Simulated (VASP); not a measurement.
# Ti12HO24 in VASP: single point with PBE+D3(BJ)

Aim: the single point of Ti12HO24 with PBE+D3(BJ).

All numbers are computed with VASP 6.6.1; they aren't measurements. Logs are shortened: lines on timing, memory, paths and dates and some standing lists are left out, and cuts for length are marked.

## Step 1: The structure

The cell holds a slab with vacuum, 74 atoms: a = 6.497 Å, b = 8.877 Å, c = 27.775 Å, α = 90.00°, β = 90.00°, γ = 90.00°.

The cell was built by a generator and needn't be a form met in nature.

## Step 2: Single point, PBE+D3(BJ)

INCAR

```
PREC = Accurate ; ENCUT = 400
EDIFF = 1E-6 ; ISMEAR = 0
SIGMA = 0.05 ; LREAL = Auto
LASPH = True ; NELM = 100
ALGO = Normal ; ISIF = 2
LWAVE = False ; LCHARG = False
GGA = PE ; IVDW = 12
NBANDS = 332 ; ISYM = 0
LUSENCCL = False
```

KPOINTS

```
regular mesh
0
Gamma
  3 2 1
```

POSCAR

```
Ti12HO24
1.0
    6.4968971055      0.0000000000      0.0000000000
    0.0000000000      8.8770000000      0.0000000000
    0.0000000000      0.0000000000     27.7752373912
O Ti H
48 24 2
Direct
    0.0000000000      0.0000000000      0.0900082316
    0.5000000000      0.0000000000      0.2069630755
    0.0000000000      0.0000000000      0.1810926640
    0.6947000000      0.1666666667      0.1355504478
    0.3053000000      0.1666666667      0.1355504478
    0.0000000000      0.0000000000      0.3239179194
    0.5000000000      0.0000000000      0.2980475079
    0.1947000000      0.1666666667      0.2525052917
    0.8053000000      0.1666666667      0.2525052917
    0.5000000000      0.0000000000      0.4408727632
    1.0000000000      0.0000000000      0.4150023518
    0.6947000000      0.1666666667      0.3694601356
    0.3053000000      0.1666666667      0.3694601356
    0.5000000000      0.0000000000      0.5319571957
    0.1947000000      0.1666666667      0.4864149794
    0.8053000000      0.1666666667      0.4864149794
    0.0000000000      0.3333333333      0.0900082316
    0.5000000000      0.3333333333      0.2069630755
    0.0000000000      0.3333333333      0.1810926640
    0.6947000000      0.5000000000      0.1355504478
    0.3053000000      0.5000000000      0.1355504478
    0.0000000000      0.3333333333      0.3239179194
    0.5000000000      0.3333333333      0.2980475079
    0.1947000000      0.5000000000      0.2525052917
    0.8053000000      0.5000000000      0.2525052917
    0.5000000000      0.3333333333      0.4408727632
    1.0000000000      0.3333333333      0.4150023518
    0.6947000000      0.5000000000      0.3694601356
    0.3053000000      0.5000000000      0.3694601356
    0.5000000000      0.3333333333      0.5319571957
    0.1947000000      0.5000000000      0.4864149794
    0.8053000000      0.5000000000      0.4864149794
    0.0000000000      0.6666666667      0.0900082316
    0.5000000000      0.6666666667      0.2069630755
    0.0000000000      0.6666666667      0.1810926640
    0.6947000000      0.8333333333      0.1355504478
    0.3053000000      0.8333333333      0.1355504478
    0.0000000000      0.6666666667      0.3239179194
    0.5000000000      0.6666666667      0.2980475079
    0.1947000000      0.8333333333      0.2525052917
    0.8053000000      0.8333333333      0.2525052917
    0.5000000000      0.6666666667      0.4408727632
    1.0000000000      0.6666666667      0.4150023518
    0.6947000000      0.8333333333      0.3694601356
    0.3053000000      0.8333333333      0.3694601356
    0.5000000000      0.6666666667      0.5319571957
    0.1947000000      0.8333333333      0.4864149794
    0.8053000000      0.8333333333      0.4864149794
    0.5000000000      0.0000000000      0.1355504478
    1.0000000000      0.1666666667      0.1355504478
    0.0000000000      0.0000000000      0.2525052917
    0.5000000000      0.1666666667      0.2525052917
    0.5000000000      0.0000000000      0.3694601356
    1.0000000000      0.1666666667      0.3694601356
    0.0000000000      0.0000000000      0.4864149794
    0.5000000000      0.1666666667      0.4864149794
    0.5000000000      0.3333333333      0.1355504478
    1.0000000000      0.5000000000      0.1355504478
    0.0000000000      0.3333333333      0.2525052917
    0.5000000000      0.5000000000      0.2525052917
    0.5000000000      0.3333333333      0.3694601356
    1.0000000000      0.5000000000      0.3694601356
    0.0000000000      0.3333333333      0.4864149794
    0.5000000000      0.5000000000      0.4864149794
    0.5000000000      0.6666666667      0.1355504478
    1.0000000000      0.8333333333      0.1355504478
    0.0000000000      0.6666666667      0.2525052917
    0.5000000000      0.8333333333      0.2525052917
    0.5000000000      0.6666666667      0.3694601356
    1.0000000000      0.8333333333      0.3694601356
    0.0000000000      0.6666666667      0.4864149794
    0.5000000000      0.8333333333      0.4864149794
    0.0000000000      0.6666666667      0.5551812684
    0.5000000000      0.6666666667      0.5668803895
```

Potentials or basis: VASP PAW PBE potentials, release 64 (O, Ti_sv, H).

Command:

```
$ cat potpaw_PBE.64/O/POTCAR potpaw_PBE.64/Ti_sv/POTCAR potpaw_PBE.64/H/POTCAR > POTCAR
$ mpirun -np 1 vasp_std > vasp.out
```

OUTCAR:

```text
PREC = Accurate
   ENCUT = 400
   EDIFF = 1E-6
   ISMEAR = 0
   LREAL = Auto
   LASPH = True
   NELM = 100
   ISIF = 2
   GGA = PE
   IVDW = 12
   ISYM = 0
 IVDW          = 12

 ion  position               nearest neighbor table
   1  0.000  0.000  0.090-  50 1.95  66 1.95
   2  0.500  0.000  0.207-  52 1.95  68 1.95  49 1.98
   3  0.000  0.000  0.181-  50 1.95  66 1.95  51 1.98
   4  0.695  0.167  0.136-  57 1.95  49 1.95  50 1.98
   5  0.305  0.167  0.136-  57 1.95  49 1.95  50 1.98
   6  0.000  0.000  0.324-  54 1.95  70 1.95  51 1.98
   7  0.500  0.000  0.298-  52 1.95  68 1.95  53 1.98
   8  0.195  0.167  0.253-  59 1.95  51 1.95  52 1.98
   9  0.805  0.167  0.253-  59 1.95  51 1.95  52 1.98
  10  0.500  0.000  0.441-  56 1.95  72 1.95  53 1.98
  11  0.000  0.000  0.415-  54 1.95  70 1.95  55 1.98
  12  0.695  0.167  0.369-  61 1.95  53 1.95  54 1.98
  13  0.305  0.167  0.369-  61 1.95  53 1.95  54 1.98
  14  0.500  0.000  0.532-  56 1.95  72 1.95
  15  0.195  0.167  0.486-  63 1.95  55 1.95  56 1.98
  16  0.805  0.167  0.486-  63 1.95  55 1.95  56 1.98
  17  0.000  0.333  0.090-  50 1.95  58 1.95
[... 40 lines left out ...]
  58  0.000  0.500  0.136-  17 1.95  19 1.95  33 1.95  35 1.95  20 1.98  21 1.98
  59  0.000  0.333  0.253-   8 1.95   9 1.95  24 1.95  25 1.95  19 1.98  22 1.98
  60  0.500  0.500  0.253-  18 1.95  34 1.95  23 1.95  39 1.95  24 1.98  25 1.98
  61  0.500  0.333  0.369-  12 1.95  13 1.95  28 1.95  29 1.95  26 1.98  23 1.98
  62  0.000  0.500  0.369-  22 1.95  27 1.95  38 1.95  43 1.95  28 1.98  29 1.98
  63  0.000  0.333  0.486-  15 1.95  16 1.95  31 1.95  32 1.95  27 1.98
  64  0.500  0.500  0.486-  26 1.95  42 1.95  30 1.95  46 1.95  31 1.98  32 1.98
  65  0.500  0.667  0.136-  36 1.95  37 1.95  20 1.95  21 1.95  34 1.98
  66  0.000  0.833  0.136-  33 1.95  35 1.95   1 1.95   3 1.95  36 1.98  37 1.98
  67  0.000  0.667  0.253-  40 1.95  41 1.95  24 1.95  25 1.95  35 1.98  38 1.98
  68  0.500  0.833  0.253-  34 1.95  39 1.95   2 1.95   7 1.95  40 1.98  41 1.98
  69  0.500  0.667  0.369-  44 1.95  45 1.95  28 1.95  29 1.95  42 1.98  39 1.98
  70  0.000  0.833  0.369-  38 1.95  43 1.95   6 1.95  11 1.95  44 1.98  45 1.98
  71  0.000  0.667  0.486-  47 1.95  48 1.95  31 1.95  32 1.95  43 1.98
  72  0.500  0.833  0.486-  42 1.95  10 1.95  46 1.95  14 1.95  47 1.98  48 1.98
  73  0.000  0.667  0.555-
  74  0.500  0.667  0.567-  46 0.97

IMPORTANT INFORMATION: All symmetrisations will be switched off!
NOSYMM: (Re-)initialisation of all symmetry stuff for point group C_1.

----------------------------------------------------------------------------------------

                                     Primitive cell

  volume of cell :    1601.8800

  direct lattice vectors                    reciprocal lattice vectors
[... 220 lines left out ...]
   PSTRESS=    0.0 pullay stress
   NELECT =     578.0000    total number of electrons
   NUPDOWN=      -1.0000    fix difference up-down
   EMIN   =  10.00;   EMAX   =-10.00  energy-range for DOS
   EFERMI =   0.00;   METHOD = LEGACY
   ISMEAR =     0;   SIGMA  =   0.05  broadening in eV -4-tet -1-fermi 0-gaus
   EFERMI_NEDOS =   21; number of points for ismear=-14 and -15
   IALGO  =     38    algorithm
   IMIX   =      4    mixing-type and parameters
     AMIX     =   0.40;   BMIX     =  1.00
     AMIX_MAG =   1.60;   BMIX_MAG =  1.00
  volume/ion in A,a.u.               =      21.65       146.08
  Fermi-wavevector in a.u.,A,eV,Ry     =   1.165487  2.202451 18.481610  1.358360
  Thomas-Fermi vector in A             =   2.302012
   LORBIT       =      0    0 simple, 1 ext, 2 COOP (PROOUT), +10 PAW based schemes
   GGA     = PE    functional components
   LHFCALC =     F    Hartree Fock is set to
   AEXX    =    0.0000 exact exchange contribution
   IVDW    =    12    specifies the selected vdW correction
   LEPSILON=     F    determine dielectric tensor
   LRPA    =     F    only Hartree local field effects (RPA)
 non-spin polarized calculation
 Gauss-broadening in eV      SIGMA  =   0.05
  energy-cutoff  :      400.00
  volume of cell :     1601.88
 maximum number of plane-waves:     29140
 NGX is ok and might be reduce to    42
   NGX = 21   NGY = 29   NGZ = 91

 number of electron     578.0000051 magnetization

 Free energy of the ion-electron system (eV)
  ---------------------------------------------------
  ext. energy  EPLUGINS =         0.00000000
  ---------------------------------------------------
  free energy    TOTEN  =      -641.94572823 eV

  energy without entropy =     -641.94572823  energy(sigma->0) =     -641.94572823

 E-fermi :  -0.2743     XC(G=0):  -5.9165

 val. band max:       -0.6777413631   @ k =   0.3333   0.0000   0.0000
 cond. band min:       0.0835191217   @ k =   0.3333   0.5000   0.0000
 fundamental gap:      0.7612604848
 Fermi energy:        -0.2742711316

 k-point     1 :       0.0000    0.0000    0.0000
  band No.  band energies     occupation
      1     -59.0002      2.00000
      2     -58.9705      2.00000
      3     -58.9696      2.00000
      4     -58.8956      2.00000
      5     -58.8752      2.00000
      6     -58.5301      2.00000
[... 1205 lines left out ...]
    300       0.7600      0.00000
    301       0.8127      0.00000
 [bands above 301 left out]

------------------------ aborting loop because EDIFF is reached ----------------------------------------

 Edisp (eV)  -15.10106

 E8    (eV) :    -6.1185

  FORCE on cell =-STRESS in cart. coord.  units (eV):
  Direction    XX          YY          ZZ          XY          YZ          ZX
  --------------------------------------------------------------------------------------
  -------------------------------------------------------------------------------------
  Total     -14.07988   -40.40145   -38.92882    -0.00000     0.00000     0.00000
  in kB     -14.08249   -40.40894   -38.93605    -0.00000     0.00000     0.00000
  external pressure =      -31.14 kB  Pullay stress =        0.00 kB

 VOLUME and BASIS-vectors are now :
 -----------------------------------------------------------------------------
  energy-cutoff  :      400.00
  volume of cell :     1601.88
      direct lattice vectors                 reciprocal lattice vectors
     6.496897106  0.000000000  0.000000000     0.153919630  0.000000000  0.000000000
     0.000000000  8.877000000  0.000000000     0.000000000  0.112650670  0.000000000
     0.000000000  0.000000000 27.775237391     0.000000000  0.000000000  0.036003293

 POSITION                                       TOTAL-FORCE (eV/Angst)
 -----------------------------------------------------------------------------------
      0.00000      0.00000      2.50000         0.000000      0.002102      1.702329
      3.24845      0.00000      5.74845         0.000000     -0.002640     -1.605503
      0.00000      0.00000      5.02989        -0.000000      0.004360      1.922913
      4.51339      1.47950      3.76495        -1.621146      0.000000     -0.798476
      1.98350      1.47950      3.76495         1.621148      0.000000     -0.798486
      0.00000      0.00000      8.99690        -0.000000      0.134967      0.259208
[... 66 lines left out ...]
      0.00000      5.91800     15.42029         0.000000      0.000000     -0.908887
      3.24845      5.91800     15.74524         0.000000     -0.000000      0.026569
 -----------------------------------------------------------------------------------
    total drift:                               -0.000002     -0.000001      0.016469

  FREE ENERGIE OF THE ION-ELECTRON SYSTEM (eV)
  ---------------------------------------------------
  free  energy   TOTEN  =      -657.0467858596 eV

  energy  without entropy=     -657.0467858596  energy(sigma->0) =     -657.04678586
```

Run time: 6.1 min. Hardware: 1 × NVIDIA H100 80GB with 1 thread of AMD EPYC 7R13 (Zen 3), shared host; peak memory 2.3 GiB.

Results:

```
Free energy                : -657.0468 eV
Largest force              : 3.451 eV/Å
Band gap on the k mesh     : 0.76 eV, indirect (least direct gap 0.79 eV)
Dispersion energy per atom : -0.204 eV
```

Forces on the atoms (eV/Å):
```
O    0.000  0.002  1.702
O    0.000 -0.003 -1.606
O    0.000  0.004  1.923
O   -1.621  0.000 -0.798
O    1.621  0.000 -0.798
O    0.000  0.135  0.259
O    0.000 -0.003 -0.335
O    0.500  0.000  0.067
O   -0.500  0.000  0.067
O    0.000 -0.361 -1.258
O    0.000  0.124  1.586
O    0.329  0.000 -0.027
O   -0.329  0.000 -0.027
O    0.000 -0.592 -1.644
O   -1.340  0.000  0.832
O    1.340  0.000  0.832
O    0.000 -0.002  1.702
O    0.000  0.003 -1.605
O    0.000 -0.004  1.923
O   -1.622  0.000 -0.799
O    1.622  0.000 -0.799
O    0.000 -0.135  0.259
O    0.000  0.003 -0.335
O    0.505 -0.010  0.066
O   -0.505 -0.010  0.066
O    0.000  0.361 -1.258
O    0.000 -0.124  1.586
O    0.231 -0.012 -0.048
O   -0.231 -0.012 -0.048
O    0.000  0.592 -1.644
O   -0.684 -0.589  0.456
O    0.684 -0.589  0.456
O    0.000  0.000  1.699
O    0.000  0.000 -1.594
O    0.000  0.000  1.897
O   -1.622  0.000 -0.799
O    1.622  0.000 -0.799
O    0.000  0.000  0.026
O    0.000  0.000 -0.263
O    0.505  0.010  0.066
O   -0.505  0.010  0.066
O    0.000  0.000 -0.501
O    0.000  0.000 -0.522
O    0.231  0.012 -0.048
O   -0.231  0.012 -0.048
O    0.000  0.000  0.821
O   -0.684  0.589  0.456
O    0.684  0.589  0.456
Ti   0.000  0.000  2.846
Ti   0.000  0.000 -3.451
Ti   0.000 -0.010 -0.928
Ti   0.000  0.000  0.732
Ti   0.000 -0.066  0.624
Ti   0.000  0.000 -0.764
Ti   0.000 -0.728 -2.740
Ti   0.000  0.000  3.153
Ti   0.000  0.000  2.846
Ti   0.000  0.012 -3.442
Ti   0.000  0.010 -0.928
Ti   0.000 -0.019  0.713
Ti   0.000  0.066  0.624
Ti   0.000  0.670 -0.263
Ti   0.000  0.728 -2.740
Ti   0.000 -3.166  1.155
Ti   0.000  0.000  2.844
Ti   0.000 -0.012 -3.442
Ti   0.000  0.000 -0.844
Ti   0.000  0.019  0.713
Ti   0.000  0.000  0.435
Ti   0.000 -0.670 -0.263
Ti   0.000  0.000  1.181
Ti   0.000  3.166  1.155
H    0.000  0.000 -0.909
H    0.000  0.000  0.027
```

Levels at points of the mesh, in eV from the valence-band top:
```csv
k point,band 285,band 286,band 287,band 288,band 289,band 290,band 291,band 292,band 293,band 294
"(0.00, 0.00, 0.00)",-0.71,-0.71,-0.71,-0.61,-0.01,0.78,0.98,1.01,1.01,1.06
"(0.00, 0.50, 0.00)",-0.74,-0.65,-0.61,-0.61,-0.03,0.83,1.07,1.18,1.18,1.29
```

Caveat: the cutoff is under 1.25 times the usual one of these potentials, so pressure, stress and relaxed cells hold a basis-set (Pulay) error.
